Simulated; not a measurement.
# Competing defect configurations in anatase TiO2, charge −1

Calculated with an electronic-structure code (density functional theory, PAW, plane waves); no spin–orbit coupling unless a column names it. Supercell Ti36O72N, charge −1, a = 11.311 Å, b = 11.311 Å, c = 9.548 Å, α = 90.00°, β = 90.00°, γ = 90.00°, the single k point (¼, ¼, ¼). All starts hold the same atoms, so total energies compare directly. Each was relaxed with PBEsol in a fixed cell; other functionals are single points on PBEsol atoms.

Starts (places in fractions of the cell):
- start 1: N started at a second open point at (0.417, 0.629, 0.375)
- start 2: an added N started as a split pair with a Ti atom at (0.500, 0.500, 0.500)
- start 3: N started in the widest void at (0.333, 0.634, 0.589)
- start 4: an added N started as a split pair with an O atom at (0.333, 0.500, 0.458)
- start 5: N started midway between two neighbours at (0.583, 0.500, 0.479)

Task: Which start is likely to end lowest, and by about how much?

Result: PBEsol: start 1, start 2, start 3, start 4 (one structure), by 1.93 eV over the next; r²SCAN: start 1, start 2, start 3, start 4 (one structure), by 2.10 eV over the next; HSE06: start 1, start 2, start 3, start 4 (one structure), by 2.05 eV over the next.

```
  start  PBEsol energy above the lowest (eV)  r²SCAN energy above the lowest (eV)  HSE06 energy above the lowest (eV)  moment (μB, PBEsol)       nearest atoms at the end (Å)
start 1                                 0.00                                 0.00                                0.00          0 (no spin)  O 1.43, Ti 2.01, Ti 2.01, Ti 2.04
start 2                                 0.00                                 0.00                                0.00          0 (no spin)  O 1.43, Ti 2.01, Ti 2.01, Ti 2.04
start 3                                 0.00                                 0.00                                0.00          0 (no spin)  O 1.43, Ti 2.01, Ti 2.01, Ti 2.04
start 4                                 0.00                                 0.00                                0.00          0 (no spin)  O 1.43, Ti 2.01, Ti 2.01, Ti 2.04
start 5                                 1.93                                 2.10                                2.05          0 (no spin)   O 1.37, Ti 1.90, Ti 2.01, O 2.57
```

The functionals agree on the lowest. By HSE06 the Boltzmann weight of the second against the lowest is about 5e-11 at 1000 K, before site counts and vibrations. In start 1, start 2, start 3 an atom moved over 1.2 Å, so the end is another structure than the start's name says. All ends ran without spin; a pair of light atoms that share a site can have a triplet below.

Nearest atoms count from the first placed atom, else from the first vacant site. Each end is a point of small forces, not tested as a minimum, and a lower structure may exist that no start reached.

Wall time of the runs with 109 atoms in the input: r2SCAN single point (5 runs), 5 to 6.6 s each; PBEsol relaxation (5 runs), 8.3 to 27 s each; HSE06 single point (5 runs), 45 to 46 s each. They ran on one NVIDIA GB200 GPU, with 8 threads of Arm Neoverse V2. Launch command: `dft run in.yaml --threads 8 --pin off --max-ram 118750MiB --runs-dir r --events-out ev --progress --plain --backend cuda --devices 0, --max-vram 170GiB`. The times give a sense of scale, and aren't a controlled comparison. The hosts were shared, and the program was a development build.
